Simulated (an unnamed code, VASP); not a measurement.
**Two plane-wave programs on MgSe**

Contents of POSCAR:

```
MgSe
1.0
   -0.0321055607      2.7041638155      2.7041638155
    2.7041638155     -0.0321055607      2.7041638155
    2.7041638155      2.7041638155     -0.0321055607
Mg Se
1 1
Direct
    0.0000000000      0.0000000000      0.0000000000
    0.5000000000      0.5000000000      0.5000000000
```

INCAR.step1

```
  PREC = Accurate
  ENCUT = 520
  ISMEAR = 0
  SIGMA = 0.01
  LREAL = F
  LASPH = T
  NELM = 100
  NBANDS = 11
  GGA = PE
  ALGO = Normal
  EDIFF = 1E-4
  LWAVE = T
  LCHARG = F
```

File INCAR.step2:

```
  PREC = Accurate
  ENCUT = 520
  EDIFF = 1E-6
  ISMEAR = 0
  SIGMA = 0.01
  LREAL = F
  LASPH = T
  NELM = 100
  ALGO = Normal
  ISIF = 2
  LWAVE = F
  LCHARG = T
  METAGGA = R2SCAN
  LMIXTAU = T
  LELF = T
  LVHAR = T
  NBANDS = 11
  ISTART = 1
```

The input KPOINTS:

```
Automatic mesh
0
Gamma
  8 8 8
```

Input for the unnamed code:

```yaml
crystal:
  lattice:
    - [-0.0321055607, 2.7041638155, 2.7041638155]
    - [2.7041638155, -0.0321055607, 2.7041638155]
    - [2.7041638155, 2.7041638155, -0.0321055607]
  atoms:
    - { symbol: Mg, position: [0.0, 0.0, 0.0] }
    - { symbol: Se, position: [0.5, 0.5, 0.5] }
kpoints:
  mp_grid: { grid: [8, 8, 8] }
  band_path:
    path:
      - [0.0, 0.0, 0.0]
      - [0.5, 0.0, 0.5]
      - [0.625, 0.25, 0.625]
      - [0.375, 0.375, 0.75]
      - [0.5, 0.5, 0.5]
      - [0.5, 0.25, 0.75]
    npoints: 1
hamiltonian:
  xc: r2scan
scf:
  occupations: { method: fixed }
  n_extra_bands: 4
output:
  forces: true
  stress: true
  eigenvalues: true
```

Change from the starting cell: shear_111 strain -1.8%.

Alike in both runs: task single point; functional r2SCAN; k mesh 8 × 8 × 8; no spin polarisation.

```csv
,VASP,unnamed code
version,VASP 6.6.1,unnamed code
potentials or method,"VASP PAW PBE potentials, release 64 (Mg, Se)","plane waves, PAW"
plane-wave cutoff (eV),520,500
occupations,"gaussian, width 0.01 eV",fixed
valence electrons in the cell,8,26
```

```tsv
	VASP	unnamed code	unnamed code less VASP
gap on the k mesh at the Fermi level (eV)	2.35	2.39	+0.037
pressure (GPa)	0.9	1.2	+0.30
largest component of the traceless stress (GPa)	0.58	0.57	-0.003
```

The two sets of potentials don't hold the same shells in valence.

Caveats: the PAW data sets were made with another functional, which shifts forces and pressure a little (VASP). A k mesh can miss the band edges.
